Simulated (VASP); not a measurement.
Input of a VASP 6.6.1 run:

INCAR

```
SYSTEM = ZnCdTe2
  PREC = Accurate
  ENCUT = 520
  EDIFF = 1E-7
  ISMEAR = 0
  SIGMA = 0.01
  LREAL = .FALSE.
  LASPH = .TRUE.
  NELM = 100
  ALGO = Normal
  ISIF = 2
  LWAVE = .FALSE.
  LCHARG = .FALSE.
  GGA = PE
  NBANDS = 26
```

Contents of KPOINTS:

```
regular mesh
0
G
  4 4 4
  0 0 0
```

The input POSCAR:

```
ZnCdTe2
1.0
    4.4640038435      0.0000000000      0.0000000000
    0.0000000000      4.4640038435      0.0000000000
    0.0000000000      0.0000000000      6.3820499862
Zn Te Cd
1 2 1
Direct
    0.0000000000      0.0000000000      0.0000000000
    0.0000000000      0.5000000000      0.2297606896
    0.5000000000      0.0000000000      0.7702393104
    0.5000000000      0.5000000000      0.5000000000
```

Potentials or basis: VASP PAW PBE potentials, release 64 (Zn, Te, Cd).

Run with:

```bash
$ cat potpaw_PBE.64/Zn/POTCAR potpaw_PBE.64/Te/POTCAR potpaw_PBE.64/Cd/POTCAR > POTCAR
$ mpirun -np 1 vasp_std > vasp.out
```

Problem. Predict the band gap on the k mesh.

Solution. 0.82 eV, direct.

Problem. Estimate the pressure.

Solution. 1.4 GPa.

Forces in eV/Å, atoms in the order of the input:
```
Zn   0.000  0.000  0.000
Te   0.000  0.000 -0.005
Te   0.000  0.000  0.005
Cd   0.000  0.000  0.000
```

Caveat: spin-orbit coupling is left out, which moves the levels of the heavy elements.

Timing: the PBE single point behind this (4 atoms in its input) took 22 s of wall time on one MPI rank of Intel Xeon 6975P-C (Granite Rapids). The host was shared with other jobs.
